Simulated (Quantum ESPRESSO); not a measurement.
# stanene, 1 layer: a series in the field along the normal, part 2 of 4

Wanted: a table for stanene, 1 layer against the field along the normal, and what can be fitted to it.

Quantum ESPRESSO 7.5; plane-wave DFT, PBE, PseudoDojo fully relativistic norm-conserving pseudopotentials.

So far. Step 2 (Relaxing cell and ions of the reference):  The last row is no step: it is a fresh SCF in the final cell with a new plane-wave basis, +40 meV from the row before, a sign that the cell is biased by the basis (Pulay stress).

## 3. SCF with pw.x, 0 V/Å

The self-consistent run of this member.

Level of this step: plane-wave DFT, PBE, PseudoDojo fully relativistic norm-conserving pseudopotentials (Quantum ESPRESSO 7.5).

Input file m0.scf.in:

```
&control
  prefix = 'm0.scf'
  outdir = './out'
  pseudo_dir = './pseudo'
  calculation = 'scf'
  tprnfor = .true.
  tefield = .true.
  dipfield = .true.
/
&system
  ibrav = 0
  nat = 2
  ntyp = 1
  ecutwfc = 64
  ecutrho = 256
  occupations = 'smearing'
  smearing = 'fd'
  degauss = 0.002
  edir = 3
  emaxpos = 0.97
  eopreg = 0.04
  eamp = 0.0
  noncolin = .true.
  lspinorb = .true.
  nbnd = 34
/
&electrons
  conv_thr = 1e-09
  mixing_beta = 0.4
  electron_maxstep = 120
  mixing_mode = 'plain'
/
ATOMIC_SPECIES
  Sn  118.7100  Sn.dojo-fr-pbe-0.4-standard.upf
CELL_PARAMETERS angstrom
  4.54255057600000 0.00000000000000 0.00000000000000
  -2.27127528800000 3.93396419600000 0.00000000000000
  0.00000000000000 0.00000000000000 17.85000000000000
ATOMIC_POSITIONS crystal
  Sn  0.666666666700 0.333333333300 0.472888640100
  Sn  0.333333333300 0.666666666700 0.527111359900
K_POINTS automatic
  6 6 1 0 0 0
```

Started as:

```
$ OMP_NUM_THREADS=1 mpirun -n 4 pw.x -nk 2 -in m0.scf.in > m0.scf.out
```

The log of the run:

```text
[banner, memory and clock lines left out]
Program PWSCF v.7.5 starts
[citation notice left out]

[...]
bravais-lattice index     =            0
     lattice parameter (alat)  =       8.5842  a.u.
     unit-cell volume          =    2152.6082 (a.u.)^3
     number of atoms/cell      =            2
     number of atomic types    =            1
     number of electrons       =        28.00
     number of Kohn-Sham states=           34
     kinetic-energy cutoff     =      64.0000  Ry
     charge density cutoff     =     256.0000  Ry
     scf convergence threshold =      1.0E-09
     mixing beta               =       0.4000
     number of iterations used =            8  plain     mixing
     Exchange-correlation= PBE
                           (   1   4   3   4   0   0   0)
     Non magnetic calculation with spin-orbit

[...]
PseudoPot. # 1 for Sn read from file:
     ./pseudo/Sn.dojo-fr-pbe-0.4-standard.upf
     Pseudo is Norm-conserving + core correction, Zval = 14.0
     Generated using ONCVPSP code by D. R. Hamann
     Using radial grid of 1668 points, 10 beta functions with:
                l(1) =   0
                l(2) =   0
                l(3) =   1
                l(4) =   1
                l(5) =   1
                l(6) =   1
                l(7) =   2
                l(8) =   2
                l(9) =   2
               l(10) =   2

     atomic species   valence    mass     pseudopotential
     Sn               14.00   118.71000     Sn( 1.00)

     No symmetry found

[...]
number of k points=    20  Fermi-Dirac smearing, width (Ry)=  0.0020
[...]
Dense  grid:   148683 G-vectors     FFT dimensions: (  45,  45, 180)

     Initial potential from superposition of free atoms

     starting charge      27.9968, renormalised to      28.0000

     negative rho (up, down):  4.594E-06 0.000E+00

     Adding external electric field

     Computed dipole along edir(3) :
        Dipole               -0.0000 Ry au,         -0.0000 Debye
        Dipole field         -0.0000 Ry au,

        Potential amp.        0.0000 Ry
        Total length         32.3823 bohr

     Starting wfcs are   36 randomized atomic wfcs

     per-process dynamical memory:   182.3 Mb

     Self-consistent Calculation

     iteration #  1     ecut=    64.00 Ry     beta= 0.40
     Davidson diagonalization with overlap
     ethr =  1.00E-02,  avg # of iterations =  3.3

     Threshold (ethr) on eigenvalues was too large:
     Diagonalizing with lowered threshold

     Davidson diagonalization with overlap
     ethr =  9.04E-05,  avg # of iterations =  5.3

     negative rho (up, down):  1.624E-07 0.000E+00

     Adding external electric field

     Computed dipole along edir(3) :
        Dipole               -0.0001 Ry au,         -0.0002 Debye
        Dipole field         -0.0000 Ry au,

        Potential amp.        0.0000 Ry
        Total length         32.3823 bohr

     total energy              =    -315.00986652 Ry
     estimated scf accuracy    <       0.03332003 Ry

     iteration #  2     ecut=    64.00 Ry     beta= 0.40
[...]
Dipole                0.0002 Ry au,          0.0005 Debye
[...]
total energy              =    -315.00987897 Ry
     estimated scf accuracy    <       0.00668953 Ry

     iteration #  3     ecut=    64.00 Ry     beta= 0.40
[...]
Dipole               -0.0004 Ry au,         -0.0011 Debye
[...]
total energy              =    -315.01054769 Ry
     estimated scf accuracy    <       0.00036721 Ry

     iteration #  4     ecut=    64.00 Ry     beta= 0.40
[...]
Dipole                0.0019 Ry au,          0.0047 Debye
[...]
total energy              =    -315.01057859 Ry
     estimated scf accuracy    <       0.00004938 Ry

     iteration #  5     ecut=    64.00 Ry     beta= 0.40
[...]
Dipole               -0.0005 Ry au,         -0.0013 Debye
[...]
total energy              =    -315.01058194 Ry
     estimated scf accuracy    <       0.00000544 Ry

     iteration #  6     ecut=    64.00 Ry     beta= 0.40
[...]
Dipole               -0.0000 Ry au,         -0.0001 Debye
[...]
total energy              =    -315.01058280 Ry
     estimated scf accuracy    <       0.00000069 Ry

     iteration #  7     ecut=    64.00 Ry     beta= 0.40
[...]
Dipole                0.0001 Ry au,          0.0002 Debye
[...]
total energy              =    -315.01058297 Ry
     estimated scf accuracy    <       0.00000007 Ry

     iteration #  8     ecut=    64.00 Ry     beta= 0.40
[...]
Dipole               -0.0000 Ry au,         -0.0000 Debye
[...]
total energy              =    -315.01058299 Ry
     estimated scf accuracy    <       0.00000001 Ry

     iteration #  9     ecut=    64.00 Ry     beta= 0.40
[...]
Dipole               -0.0000 Ry au,         -0.0000 Debye
[...]
total energy              =    -315.01058300 Ry
     estimated scf accuracy    <          1.2E-09 Ry

     iteration # 10     ecut=    64.00 Ry     beta= 0.40
[...]
Dipole                0.0000 Ry au,          0.0000 Debye
[...]
End of self-consistent calculation

          k = 0.0000 0.0000 0.0000 ( 18433 PWs)   bands (ev):

   -23.4906 -23.4906 -23.4760 -23.4760 -23.4333 -23.4333 -23.3757 -23.3757
   -22.5362 -22.5362 -22.4563 -22.4563 -22.3878 -22.3878 -22.3248 -22.3248
   -22.2894 -22.2894 -22.2195 -22.2195 -11.0542 -11.0542  -4.9355  -4.9355
    -1.8900  -1.8900  -1.4069  -1.4069  -0.8170  -0.8170   0.1481   0.1481
     1.6595   1.6595

          k = 0.0000 0.1925 0.0000 ( 18579 PWs)   bands (ev):

   -23.4896 -23.4896 -23.4769 -23.4769 -23.4296 -23.4296 -23.3774 -23.3774
   -22.5253 -22.5253 -22.4615 -22.4615 -22.3778 -22.3778 -22.3585 -22.3585
   -22.2675 -22.2675 -22.2239 -22.2239 -10.8005 -10.8005  -5.2416  -5.2416
    -3.0996  -3.0996  -2.0979  -2.0979   0.0847   0.0847   0.4044   0.4044
     1.9371   1.9371

[...]
the Fermi energy is    -1.7082 ev

!    total energy              =    -315.01058300 Ry
     estimated scf accuracy    <          2.5E-10 Ry
     smearing contrib. (-TS)   =      -0.00019016 Ry
     internal energy E=F+TS    =    -315.01039285 Ry

     The total energy is F=E-TS. E is the sum of the following terms:
     one-electron contribution =    -772.41722559 Ry
     hartree contribution      =     392.84671601 Ry
     xc contribution           =     -87.97230706 Ry
     ewald contribution        =     152.53242379 Ry
     electric field correction =       0.00000000 Ry

     convergence has been achieved in  10 iterations

     Forces acting on atoms (cartesian axes, Ry/au):

     atom    1 type  1   force =    -0.00000011    0.00000006   -0.00017257
     atom    2 type  1   force =     0.00000011   -0.00000006    0.00017257

     Total force =     0.000244     Total SCF correction =     0.000091
     SCF correction compared to forces is large: reduce conv_thr to get better values

[...]
```

It took 2.2 min on 4 MPI ranks of Arm Neoverse V1, shared host; peak memory 1.2 GiB.

Numbers from this step:

* free energy: -4285.9373 eV
* energy at zero smearing: -4285.9360 eV
* Fermi energy: -1.708 eV
* dipole along the normal: 0 e·Å
* valence top, on the run's zero: -1.407 eV
* conduction bottom, on the run's zero: -1.712 eV

By band count these two levels touch or overlap: there is no gap, and they are no band edges.

## 4. Potential by pp.x, 0 V/Å

plot_num = 11 writes the bare and Hartree potential, from which vacuum levels or, in a crystal, the mean potential are read.

Input file m0.pot.in:

```
&inputpp
  prefix = 'm0.scf'
  outdir = './out'
  filplot = 'm0.pot.dat'
  plot_num = 11
/
```

Started as:

```
$ OMP_NUM_THREADS=1 mpirun -n 4 pp.x -in m0.pot.in > m0.pot.out
```

The log of the run:

```text
[banner, memory and clock lines left out]
Program POST-PROC v.7.5 starts

          URL

     ./out/m0.scf.save/

     IMPORTANT: XC functional enforced from input :
     Exchange-correlation= PBE
                           (   1   4   3   4   0   0   0)
     Any further DFT definition will be discarded
     Please, verify this is what you really want

     Adding external electric field

     Computed dipole along edir(3) :
        Dipole                0.0000 Ry au,          0.0000 Debye
        Dipole field          0.0000 Ry au,

        Potential amp.       -0.0000 Ry
        Total length         32.3823 bohr

     Calling punch_plot, plot_num =  11

     Adding external electric field

     Computed dipole along edir(3) :
        Dipole                0.0000 Ry au,          0.0000 Debye
        Dipole field          0.0000 Ry au,

        Potential amp.       -0.0000 Ry
        Total length         32.3823 bohr

     Writing data to file  m0.pot.dat
     Message from routine chdens:
     namelist plot not found or invalid, exiting
```

The job ended after 0.89 s (4 MPI ranks; peak memory 0.09 GiB).

Numbers from this step:

- work function of the upper face: 4.274 eV
- slope of the potential above: 8.44e-5 eV/Å
- upper vacuum line continued to the top atoms, over the Fermi level: 4.274 eV
- work function of the lower face: 4.275 eV
- slope of the potential below: -6.77e-5 eV/Å
- lower vacuum line continued to the bottom atoms, over the Fermi level: 4.274 eV

Electrostatic potential energy of an electron, with the sawtooth; zero at the Fermi level. Potential energy, planar mean against z:

z (Å), potential energy, planar mean (eV) and a bar from the least value:
```
      0.0        4.3 ##############################
      0.5        4.3 ##############################
      1.0        4.3 ##############################
      1.5        4.3 ##############################
      2.0        4.3 ##############################
      2.5        4.3 ##############################
      3.0        4.3 ##############################
      3.5        4.3 ##############################
      4.0        4.3 ##############################
      4.5        4.3 ##############################
      5.0        4.3 ##############################
      5.5        4.3 ##############################
      6.0        4.2 ##############################
      6.5        4.0 ##############################
      7.0        3.4 ############################
      7.5        1.4 ########################
      8.0       -4.2 ############
      8.5       -9.2 ##
      9.0      -10.1 
      9.5       -8.2 ####
     10.0       -2.2 ################
     10.5        2.3 ##########################
     11.0        3.7 #############################
     11.5        4.1 ##############################
     12.0        4.2 ##############################
     12.5        4.3 ##############################
     13.0        4.3 ##############################
     13.5        4.3 ##############################
     14.0        4.3 ##############################
     14.5        4.3 ##############################
     15.0        4.3 ##############################
     15.5        4.3 ##############################
     16.0        4.3 ##############################
     16.5        4.3 ##############################
     17.0        4.3 ##############################
     17.5        4.3 ##############################
```

[end of part 2 of 4]

[Logs are printed without paths, hosts, clocks, repeated set-up lines and the standing remarks that a program may print on its own settings, such as how far it seeks lower states.]

[Hosts, paths, dates, database ids (printed as entryN), source tags and the programs' standing remarks are cut or masked in the printed files.]

[Maps of the electrostatic potential energy from the unnamed code leave out the sawtooth potential of an applied field or a dipole correction, so their vacuum need not be flat; planar profiles and work functions include it.]
